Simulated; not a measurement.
This log comes from an electronic-structure code, run on MgO in the CsCl-type structure. The geometry is the r2SCAN minimum.

The cell given to it:
```
CELL_PARAMETERS angstrom
2.62335 0.00000 0.00000
0.00000 2.62335 0.00000
0.00000 0.00000 2.62335
ATOMIC_POSITIONS crystal
Mg 0.00000 0.00000 0.00000
O 0.50000 0.50000 0.50000
```

Output, abridged:
```
scf.n_extra_bands = 4 over 8 filled bands (N_el = 16.0): the run solves 12 bands
Functional definition: HSE06
  parameter a = 0.25
  parameter omega = 0.11/bohr
  exchange = pbe_x - a*pbe_x_sr(omega) + a*exact_x_sr(omega)
  correlation = pbe_c
Crystal: 2 atoms, lattice volume = 18.054 Å³
Basis set: ecut = 420 eV, 365 PW (Γ)
Symmetry: 48 space group operations
Space group: Pm-3m (ITA 221)
k-points: 20 of 216
[warm-up without exact exchange]
SCF 1 stopped early in 2 iterations: F = -2492.619158 eV  dr2 = 8.11e-5
[exact exchange on]
Exchange kernel: α = 0.2500, screened, ω = 0.2079 Å⁻¹, Wigner–Seitz truncation, v(0) = 1033.2516 eV·Å³, q-mesh 6×6×6
preconditioner: auto → none  [insulator: Δε(μ)=4.205 eV  ℏωp=24.7 eV]
SCF 2 stopped early in 6 iterations: F = -2492.743598 eV  dr2 = 1.33e-6
hybrid outer 1: dexx = +4.083e-3 eV, tail = 3.46e-5 eV
SCF 3 converged in 3 iterations: F = -2492.743583 eV  dr2 = 3.57e-9
hybrid outer 2: dexx = +1.564e-7 eV, tail = 2.32e-8 eV, Δε = 2.26e-3 eV
NSCF: frozen V_eff on 5 k-points
Free energy (F): -2492.743583 eV
Fermi energy:    9.127770 eV
--- Per-component energies (eV) ---
  E_band       = -333.564780
  E_kinetic    = 256.372993
  E_local      = -1538.266732
  E_nonlocal   = 141.090760
  E_hartree    = 526.660185
  E_xc         = -84.820916
  E_vxc        = -107.704317
  E_exx        = -71.237316
  E_paw        = -399.339310
  E_vpaw       = 4.092752
  E_ewald      = -1323.144133
  E_core_change = -0.061541
--- Forces (eV/Å), atoms counted from 1 ---
  atom   1  Mg      0.00000      0.00000      0.00000
  atom   2  O       0.00000      0.00000      0.00000
--- Stress (GPa, compression-positive) ---
       -0.765317       0.000000       0.000000
        0.000000      -0.765317       0.000000
        0.000000       0.000000      -0.765317
  P = ⅓ Tr σ = -0.7653 GPa (-7.653 kbar)
--- Band table (eV; the first three rows and the last of 20) ---
  k-point 0: bands = […, -35.0015, -35.0015, -11.1277, 8.0301, 8.0301, 8.0301, 13.3234, 21.3257, 21.3257, 32.0119]
  k-point 1: bands = […, -34.9983, -34.9983, -10.8379, 6.0557, 8.1463, 8.1463, 14.6949, 21.9067, 21.9282, 31.4306]
  k-point 2: bands = […, -34.9919, -34.9919, -10.1798, 3.3016, 8.3894, 8.3894, 16.6987, 21.7229, 23.6842, 30.0683]
  k-point 19: bands = […, -35.0952, -35.0952, -7.9939, 5.1635, 5.1635, 5.1635, 18.3770, 18.3770, 18.3770, 27.7961]
```

Levels at the listed points, from bands.tsv (eV from the Fermi energy, bands near the gap, counted from 0):
```tsv
# k_distance	band_3	band_4	band_5	band_6	band_7	band_8	band_9	band_10	band_11
# fermi_ev = 9.127770
# [0, 0, 0] at k_distance = 0.000000
# [0, 0.5, 0] at k_distance = 1.197550
# [0.5, 0.5, 0] at k_distance = 2.395101
# [0.5, 0.5, 0.5] at k_distance = 3.592651
# [0, 0.5, 0.5] at k_distance = 4.790202
# levels_relative_to = fermi_ev
0.000	-44.129	-20.255	-1.098	-1.098	-1.098	4.196	12.198	12.198	22.884
1.198	-44.116	-18.925	-6.998	-0.610	-0.610	8.869	11.664	16.518	19.312
2.395	-44.106	-18.025	-5.101	-5.101	0.000	6.631	14.489	14.489	15.347
3.593	-44.223	-17.122	-3.964	-3.964	-3.964	9.249	9.249	9.249	18.668
4.790	-44.106	-18.025	-5.101	-5.101	0.000	6.631	14.489	14.489	15.347
```
In order the rows are Γ, X, M, R, M.

Q: Which of these blocks stood in the input: relax, gw, phonons, dielectric, magnetization (spin_orbit)?

A: None of them. A single point prints forces and stress when the output block asks for them.

Q: Which k mesh was typed?

A: 6×6×6, Γ-centred.

Q: How were the bands filled?

A: Fixed occupations.

Run as `dft run input.yaml --threads 4 --pin off --max-ram 7372MiB --backend cpu --events-out ev --progress --plain --runs-dir out`. It took 11 s on 4 threads of Arm Neoverse N1, with other jobs on the host, load about 0.9 per core; peak host memory 0.61 GiB.

Note: simulated data, non-magnetic, for a generated structure that need not be the stable one.

The program warns that its thresholds are loose for a hybrid's stress.

The meshes of the hybrids are coarse, so their gaps aren't converged to the digits shown.
